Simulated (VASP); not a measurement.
**SrHfO3: single point with PBE**

Crystal: SrHfO3.

```
Sr Hf O
1.0
     4.11806    0.00000    0.00000
     0.00000    4.11806    0.00000
     0.00000    0.00000    4.11806
Sr Hf O
1 1 3
Direct
  0.00000 0.00000 0.00000
  0.50000 0.50000 0.50000
  0.50000 0.50000 0.00000
  0.50000 0.00000 0.50000
  0.00000 0.50000 0.50000
```

The cell was built by a generator and needn't be a form met in nature.

```yaml
Program: VASP 6.6.1
Task: single point
Functional: PBE
Potentials_or_basis: VASP PAW PBE potentials, release 64 (Sr_sv, Hf_pv, O)
Cutoff: 520 eV
k_mesh: 6 × 6 × 6
Occupations: fermi-dirac, width 0.02 eV
Spin: no spin polarisation
Dipole_correction: no
Further_INCAR_settings: ALGO = Normal; EDIFF = 1e-07; NBANDS = 27
```

| Item | Value |
| --- | --- |
| Pressure | 2.5 GPa |
| Band gap on the k mesh | 3.77 eV, indirect (least direct gap 4.07 eV) |

Levels at points of the mesh, in eV from the valence-band top:
| k point | band 15 | band 16 | band 17 | band 18 | band 19 | band 20 | band 21 | band 22 | band 23 | band 24 |
| --- | --- | --- | --- | --- | --- | --- | --- | --- | --- | --- |
| (0.00, 0.00, 0.00) | -1.00 | -1.00 | -0.31 | -0.31 | -0.31 | 3.77 | 3.77 | 3.77 | 4.66 | 5.02 |
| (0.50, 0.00, 0.00) | -2.03 | -2.03 | -1.66 | -0.50 | -0.50 | 4.34 | 6.49 | 6.58 | 6.58 | 6.63 |
| (0.50, 0.50, 0.00) | -2.44 | -1.43 | -1.43 | -0.95 | -0.07 | 6.50 | 6.50 | 6.72 | 7.00 | 8.23 |
| (0.50, 0.50, 0.50) | -3.48 | -3.48 | 0.00 | 0.00 | 0.00 | 6.19 | 6.19 | 6.19 | 8.19 | 8.19 |

Wall time 14 s on 1 thread of Intel(R) Xeon(R) 6975P-C (Granite Rapids) (shared host), peak memory 0.19 GiB.

Caveat: spin-orbit coupling is left out, which moves the levels of the heavy elements. A k mesh can miss the band edges.
